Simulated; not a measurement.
A trial cell of AlN, before relaxation:

```
CELL_PARAMETERS angstrom
3.29376 -3.29376 0.00000
3.29376 3.29376 0.00000
0.00000 0.00000 3.02775
ATOMIC_POSITIONS crystal
Al 0.00000 0.00000 0.00000
Al 0.50000 0.50000 0.50000
N 0.69500 0.30500 0.00000
N 0.30500 0.69500 0.00000
```

Method: DFT PBE, scalar-relativistic, plane waves, PAW. Cutoff 420 eV, Gaussian smearing, Γ-centred meshes. Cell and atoms relax first on a coarse mesh and then on a converged one. In between, the cell is made exact in the group found at 0.06 Å. The steps can't lower the symmetry of their start. No spin polarisation in the relaxation; trial moments died out in a coarse test.

A guess keeps its type if space group and coordination stay and the shape of the cell changes little (axis ratios within about 15 %, angles within 6°); the volume may change.

Problem. Does it keep its structure type, or change into something else?

Solution. It doesn't keep its type. The symmetry stays Cmmm (No. 65). The volume per atom grows by 24.2 %, from 16.4 to 20.4 Å³. The shortest distance goes from 1.99 Å (Al–N) to 1.73 Å (Al–N). Counting neighbours within 15 % of an atom's shortest distance, the start has Al 2/4, N 3 and the end Al 2/4, N 3. In detail, at the end Al on its first site is surrounded by 2 N at 1.73 Å; Al on its second site is surrounded by 4 N at 1.92 Å; N is surrounded by 1 Al at 1.73 Å and 2 Al at 1.92 Å.

```cif
data_structure
_symmetry_space_group_name_H-M 'Cmmm'
_symmetry_Int_Tables_number 65
_cell_length_a 5.9287
_cell_length_b 9.3294
_cell_length_c 2.9503
_cell_angle_alpha 90.000
_cell_angle_beta 90.000
_cell_angle_gamma 90.000
_cell_volume 163.19
loop_
_atom_site_label
_atom_site_type_symbol
_atom_site_symmetry_multiplicity
_atom_site_Wyckoff_symbol
_atom_site_fract_x
_atom_site_fract_y
_atom_site_fract_z
_atom_site_occupancy
Al1 Al 2 a 0.00000 0.00000 0.00000 1
Al2 Al 2 c 0.50000 0.00000 0.50000 1
N1 N 4 g 0.70847 0.00000 0.00000 1
```

The zero of energy is the elements' standard structures at the same level (N₂ as a molecule); no fitted shifts are applied.

Problem. At what energy does it end?

Solution. −0.114 eV/atom.

The last run used an 8×8×12 mesh (in the run's order of axes) for its 4-atom cell and Gaussian smearing of 0.01 eV. Weakly bound directions are ill-defined at this level, which has no dispersion term. A structure relaxed within its symmetry needn't be a true minimum. Another cell of AlN relaxed alike, in Pnma, lies 1.18 eV/atom lower, so this cell isn't the stable form at this level.

In counts of neighbours, a slash parts the counts of unlike sites.

Wall-clock times, where recorded: PBE single point (3 runs, 4 atoms), 2.3 to 9.6 s each; PBE cell relaxation (4 runs, 4 to 16 atoms), 19 s to 5 min each. They ran on one thread of AMD EPYC 7R43 (Zen 3) or Intel Xeon at 2.5 GHz (Skylake/Cascade Lake). Launch command of the longest: `dft run input.yaml --threads 1 --pin off --max-ram 2048MiB --backend cpu --events-out ev --progress --plain --runs-dir out`. The times give a sense of scale, and aren't a controlled comparison. The hosts were shared, and the program was a development build.
